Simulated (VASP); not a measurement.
# YN in VASP: relaxation of the atoms with PBEsol

Aim: the relaxation of the atoms of YN with PBEsol.

Program: VASP 6.6.1. These are calculated values, not measurements. Logs are shortened: lines on timing, memory, paths and dates and some standing lists are left out, and cuts for length are marked.

**1. The structure**

The cell holds a slab with vacuum, 12 atoms: a = 3.432 Å, b = 3.432 Å, c = 26.136 Å, α = 90.00°, β = 90.00°, γ = 90.00°.

The cell was built by a generator and needn't be a form met in nature.

**2. Relaxation of the atoms, PBEsol**

File INCAR:

```
SYSTEM = YN
PREC     = Accurate       ! precision mode
ENCUT    = 520            ! plane-wave cutoff, eV
EDIFF    = 1E-6           ! SCF threshold, eV
ISMEAR   = 0              ! smearing method
SIGMA    = 0.03           ! smearing width, eV
LREAL    = .FALSE.        ! projectors in reciprocal space
LASPH    = .TRUE.         ! aspherical terms in the spheres
NELM     = 120            ! most SCF steps
ALGO     = Normal         ! electronic algorithm
ISIF     = 2              ! what is computed and relaxed
LWAVE    = .FALSE.        ! write WAVECAR
LCHARG   = .FALSE.        ! write CHGCAR
LDIPOL   = .TRUE.       
IDIPOL   = 3            
DIPOL    = 0.5 0.5 0.500
GGA      = PS             ! functional
IBRION   = 2              ! ionic algorithm
NSW      = 90             ! ionic steps
EDIFFG   = -0.01          ! ionic threshold
KPAR     = 4
```

File KPOINTS:

```
Automatic mesh
0
G
  8 8 1
  0 0 0
```

File POSCAR:

```
YN
1.0
    3.4324801700      0.0000000000      0.0000000000
    0.0000000000      3.4324801700      0.0000000000
    0.0000000000      0.0000000000     26.1356500000
Y N
6 6
Direct
    0.0000000000      0.0000000000      0.2678334000
    0.5000000000      0.5000000000      0.3607000400
    0.0000000000      0.0000000000      0.4535666800
    0.5000000000      0.5000000000      0.5464333200
    0.0000000000      0.0000000000      0.6392999600
    0.5000000000      0.5000000000      0.7321666000
    0.5000000000      0.5000000000      0.2678334000
    0.0000000000      0.0000000000      0.3607000400
    0.5000000000      0.5000000000      0.4535666800
    0.0000000000      0.0000000000      0.5464333200
    0.5000000000      0.5000000000      0.6392999600
    0.0000000000      0.0000000000      0.7321666000
```

Potentials or basis: VASP PAW PBE potentials, release 64 (Y_sv, N).

Launch:

```sh
> cat potpaw_PBE.64/Y_sv/POTCAR potpaw_PBE.64/N/POTCAR > POTCAR
> mpirun -np 4 vasp_std > vasp.out
```

OUTCAR:

```text
SYSTEM = YN
   PREC = Accurate
   ENCUT = 520
   EDIFF = 1E-6
   ISMEAR = 0
   LREAL = .FALSE.
   LASPH = .TRUE.
   NELM = 120
   ISIF = 2
   GGA = PS
   IBRION = 2
   NSW = 90
   EDIFFG = -0.01

 ion  position               nearest neighbor table
   1  0.000  0.000  0.268-   8 2.43   7 2.43   7 2.43   7 2.43   7 2.43   2 3.43   2 3.43   2 3.43
                             2 3.43
   2  0.500  0.500  0.361-   7 2.43   9 2.43   8 2.43   8 2.43   8 2.43   8 2.43   1 3.43   1 3.43
                             1 3.43   1 3.43   3 3.43   3 3.43   3 3.43   3 3.43
   3  0.000  0.000  0.454-  10 2.43   8 2.43   9 2.43   9 2.43   9 2.43   9 2.43   4 3.43   4 3.43
                             4 3.43   4 3.43   2 3.43   2 3.43   2 3.43   2 3.43
   4  0.500  0.500  0.546-   9 2.43  11 2.43  10 2.43  10 2.43  10 2.43  10 2.43   3 3.43   3 3.43
                             3 3.43   3 3.43   5 3.43   5 3.43   5 3.43   5 3.43
   5  0.000  0.000  0.639-  12 2.43  10 2.43  11 2.43  11 2.43  11 2.43  11 2.43   6 3.43   6 3.43
                             6 3.43   6 3.43   4 3.43   4 3.43   4 3.43   4 3.43
   6  0.500  0.500  0.732-  11 2.43  12 2.43  12 2.43  12 2.43  12 2.43   5 3.43   5 3.43   5 3.43
                             5 3.43
   7  0.500  0.500  0.268-   2 2.43   1 2.43   1 2.43   1 2.43   1 2.43
   8  0.000  0.000  0.361-   1 2.43   3 2.43   2 2.43   2 2.43   2 2.43   2 2.43
   9  0.500  0.500  0.454-   4 2.43   2 2.43   3 2.43   3 2.43   3 2.43   3 2.43
  10  0.000  0.000  0.546-   3 2.43   5 2.43   4 2.43   4 2.43   4 2.43   4 2.43
  11  0.500  0.500  0.639-   6 2.43   4 2.43   5 2.43   5 2.43   5 2.43   5 2.43
  12  0.000  0.000  0.732-   5 2.43   6 2.43   6 2.43   6 2.43   6 2.43

  LATTYP: Found a simple tetragonal cell.
 ALAT       =     3.4324801700
 C/A-ratio  =     7.6142173314

  Lattice vectors:

 A1 = (   3.4324801700,   0.0000000000,   0.0000000000)
 A2 = (   0.0000000000,   3.4324801700,   0.0000000000)
 A3 = (   0.0000000000,   0.0000000000,  26.1356500000)

Analysis of symmetry for initial positions (statically):
=====================================================================
 Subroutine PRICEL returns:
 Original cell was already a primitive cell.

 Routine SETGRP: Setting up the symmetry group for a
 simple tetragonal supercell.

 Subroutine GETGRP returns: Found 16 space group operations
 (whereof  8 operations were pure point group operations)
 out of a pool of 16 trial point group operations.

The static configuration has the point symmetry C_4v.
 The point group associated with its full space group is D_4h.
[... 178 lines left out ...]

  FORCE on cell =-STRESS in cart. coord.  units (eV):
  Direction    XX          YY          ZZ          XY          YZ          ZX
  --------------------------------------------------------------------------------------
  -------------------------------------------------------------------------------------
  Total       -4.5664019     -4.5664019     -3.5302515      0.0000000      0.0000000      0.0000000
  in kB      -23.7593925    -23.7593925    -18.3682104      0.0000000      0.0000000      0.0000000
  external PRESSURE =     -21.9623318 kB  Pullay stress =       0.0000000 kB
[... 119 lines left out ...]
  FREE ENERGIE OF THE ION-ELECTRON SYSTEM (eV)
  ---------------------------------------------------
  free  energy   TOTEN  =      -113.1202861054 eV

  energy  without entropy=     -113.1202813731  energy(sigma->0) =     -113.12028374

[... ionic steps 4 to 11 ...]

--------------------------------------- Ionic step       12  -------------------------------------------

 number of electron      95.9999992 magnetization

------------------------ aborting loop because EDIFF is reached ----------------------------------------
[... 41 lines left out ...]
--------------------------------------- Ionic step       13  -------------------------------------------

 number of electron      95.9999992 magnetization

 dipolmoment           0.000000      0.000000      0.000000 electrons x Angstroem

------------------------ aborting loop because EDIFF is reached ----------------------------------------

  FORCE on cell =-STRESS in cart. coord.  units (eV):
  Direction    XX          YY          ZZ          XY          YZ          ZX
  --------------------------------------------------------------------------------------
  -------------------------------------------------------------------------------------
  Total       -3.6011381     -3.6011381     -0.1699227      0.0000000      0.0000000     -0.0000000
  in kB      -18.7370400    -18.7370400     -0.8841229      0.0000000      0.0000000     -0.0000000
  external PRESSURE =     -12.7860676 kB  Pullay stress =       0.0000000 kB
[... 33 lines left out ...]
--------------------------------------- Ionic step       14  -------------------------------------------

 number of electron      95.9999992 magnetization

 dipolmoment           0.000000      0.000000     -0.000000 electrons x Angstroem

 Free energy of the ion-electron system (eV)
  ---------------------------------------------------
  ext. energy  EPLUGINS =         0.00000000
  ---------------------------------------------------
  free energy    TOTEN  =      -113.13046840 eV

  energy without entropy =     -113.13032886  energy(sigma->0) =     -113.13039863

 E-fermi :   0.9687     XC(G=0):  -7.0190

 val. band max:        0.9266399595   @ k =   0.0000   0.0000   0.0000
 cond. band min:       1.0041504117   @ k =   0.0000   0.0000   0.0000
 fundamental gap:      0.0775104521
 Fermi energy:         0.9687051898

 k-point     1 :       0.0000    0.0000    0.0000
  band No.  band energies     occupation
      1     -40.0955      2.00000
      2     -40.0954      2.00000
      3     -39.7633      2.00000
      4     -39.6796      2.00000
      5     -39.5199      2.00000
      6     -39.5153      2.00000
[... 889 lines left out ...]
     56       5.1122      0.00000
     57       6.3747      0.00000

------------------------ aborting loop because EDIFF is reached ----------------------------------------

 vacuum level on the upper side and lower side of the slab       (xc-potential included)        -0.007        -0.007

  FORCE on cell =-STRESS in cart. coord.  units (eV):
  Direction    XX          YY          ZZ          XY          YZ          ZX
  --------------------------------------------------------------------------------------
  -------------------------------------------------------------------------------------
  Total       -3.5818667     -3.5818667     -0.1141450      0.0000000      0.0000000     -0.0000000
  in kB      -18.6367688    -18.6367688     -0.5939065      0.0000000      0.0000000     -0.0000000
  external PRESSURE =     -12.6224814 kB  Pullay stress =       0.0000000 kB
[... 27 lines left out ...]
  FREE ENERGIE OF THE ION-ELECTRON SYSTEM (eV)
  ---------------------------------------------------
  free  energy   TOTEN  =      -113.1304683957 eV

  energy  without entropy=     -113.1303288643  energy(sigma->0) =     -113.13039863

 reached required accuracy - stopping structural energy minimisation

 vacuum level on the upper side and lower side of the slab         4.188         4.188
```

OSZICAR:

```text
N       E                     dE             d eps       ncg     rms          rms(c)
DAV:   1     0.752507386014E+03    0.75251E+03   -0.48471E+04  1814   0.159E+03
DAV:   2    -0.396725027799E+02   -0.79218E+03   -0.76249E+03  2123   0.421E+02
DAV:   3    -0.127281005245E+03   -0.87609E+02   -0.85922E+02  2426   0.106E+02
DAV:   4    -0.135360943798E+03   -0.80799E+01   -0.80720E+01  3148   0.287E+01
[... 140 lines left out ...]
DAV:   1    -0.113130355175E+03    0.13627E-04   -0.34320E-02  1710   0.893E-01    0.129E-01
DAV:   2    -0.113130470504E+03   -0.11533E-03   -0.15230E-03  2140   0.167E-01    0.863E-02
DAV:   3    -0.113130467188E+03    0.33163E-05   -0.12730E-04  1964   0.541E-02    0.284E-02
DAV:   4    -0.113130468206E+03   -0.10183E-05   -0.14939E-05  1982   0.181E-02    0.986E-03
DAV:   5    -0.113130468396E+03   -0.18928E-06   -0.18964E-06  1423   0.661E-03
  14 F= -.11313047E+03 E0= -.11313040E+03  d E =-.992225E-04
```

CONTCAR:

```text
YN
   1.00000000000000
     3.4324801699999998    0.0000000000000000    0.0000000000000000
     0.0000000000000000    3.4324801699999998    0.0000000000000000
     0.0000000000000000    0.0000000000000000   26.1356499999999983
  Y               N
     6     6
Direct
     1.0000000000000000    0.0000000000000000    0.2700746688483686
     0.5000000000000000    0.5000000000000000    0.3606796698008776
     0.0000000000000000    1.0000000000000000    0.4535606662288243
     0.5000000000000000    0.5000000000000000    0.5464393337711759
     0.0000000000000000    0.0000000000000000    0.6393203301991223
     0.5000000000000000    0.5000000000000000    0.7299253311516314
     0.5000000000000000    0.5000000000000000    0.2717325243595888
     0.0000000000000000    1.0000000000000000    0.3597664148129189
     0.5000000000000000    0.5000000000000000    0.4538794327097262
     0.0000000000000000    0.0000000000000000    0.5461205672902737
     0.5000000000000000    0.5000000000000000    0.6402335851870811
     0.0000000000000000    1.0000000000000000    0.7282674756404112

  0.00000000E+00  0.00000000E+00  0.00000000E+00
  0.00000000E+00  0.00000000E+00  0.00000000E+00
  0.00000000E+00  0.00000000E+00  0.00000000E+00
  0.00000000E+00  0.00000000E+00  0.00000000E+00
  0.00000000E+00  0.00000000E+00  0.00000000E+00
  0.00000000E+00  0.00000000E+00  0.00000000E+00
  0.00000000E+00  0.00000000E+00  0.00000000E+00
  0.00000000E+00  0.00000000E+00  0.00000000E+00
  0.00000000E+00  0.00000000E+00  0.00000000E+00
  0.00000000E+00  0.00000000E+00  0.00000000E+00
  0.00000000E+00  0.00000000E+00  0.00000000E+00
  0.00000000E+00  0.00000000E+00  0.00000000E+00
```

Run time: 8 min. Hardware: 4 MPI ranks of Intel Xeon 6975P-C (Granite Rapids), shared host; peak memory 0.57 GiB.

Results:

| Item | Value |
| --- | --- |
| Free energy | -113.1305 eV |
| Energy gained by relaxing | 6.4 meV/atom |
| Ionic steps | 14 |
| Largest force after relaxing | 0.006 eV/Å |
| Band gap on the k mesh | 0.08 eV, direct |

Forces on the atoms (eV/Å):
```
Y    0.000  0.000  0.005
Y    0.000  0.000 -0.002
Y    0.000  0.000  0.006
Y    0.000  0.000 -0.006
Y    0.000  0.000  0.002
Y    0.000  0.000 -0.005
N    0.000  0.000 -0.001
N    0.000  0.000 -0.003
N    0.000  0.000  0.002
N    0.000  0.000 -0.002
N    0.000  0.000  0.003
N    0.000  0.000  0.001
```

The path:
```
step  energy change (eV)  largest force (eV/Å)  pressure (GPa)
   1              0.0000                0.5455           -2.20
   2             -0.0405                0.3387           -2.07
   3             -0.0662                0.2187           -1.80
   4             -0.0710                0.1070           -1.65
   5             -0.0711                0.0742           -1.67
   6             -0.0721                0.0509           -1.62
   7             -0.0732                0.1143           -1.49
   8             -0.0737                0.0998           -1.47
   9             -0.0749                0.0593           -1.42
  10             -0.0757                0.0727           -1.31
  11             -0.0757                0.0668           -1.32
  12             -0.0760                0.0450           -1.31
  13             -0.0763                0.0270           -1.28
  14             -0.0763                0.0061           -1.26
```

Final structure:
```yaml
crystal:
  lattice:
    - [3.43248, 0.00000, 0.00000]
    - [0.00000, 3.43248, 0.00000]
    - [0.00000, 0.00000, 26.13565]
  atoms:
    - { symbol: Y, position: [0.00000, 0.00000, 0.27007] }
    - { symbol: Y, position: [0.50000, 0.50000, 0.36068] }
    - { symbol: Y, position: [0.00000, 0.00000, 0.45356] }
    - { symbol: Y, position: [0.50000, 0.50000, 0.54644] }
    - { symbol: Y, position: [0.00000, 0.00000, 0.63932] }
    - { symbol: Y, position: [0.50000, 0.50000, 0.72993] }
    - { symbol: N, position: [0.50000, 0.50000, 0.27173] }
    - { symbol: N, position: [0.00000, 0.00000, 0.35977] }
    - { symbol: N, position: [0.50000, 0.50000, 0.45388] }
    - { symbol: N, position: [0.00000, 0.00000, 0.54612] }
    - { symbol: N, position: [0.50000, 0.50000, 0.64023] }
    - { symbol: N, position: [0.00000, 0.00000, 0.72827] }
```

Caveat: the PAW data sets were made with another functional, which shifts forces and pressure a little.
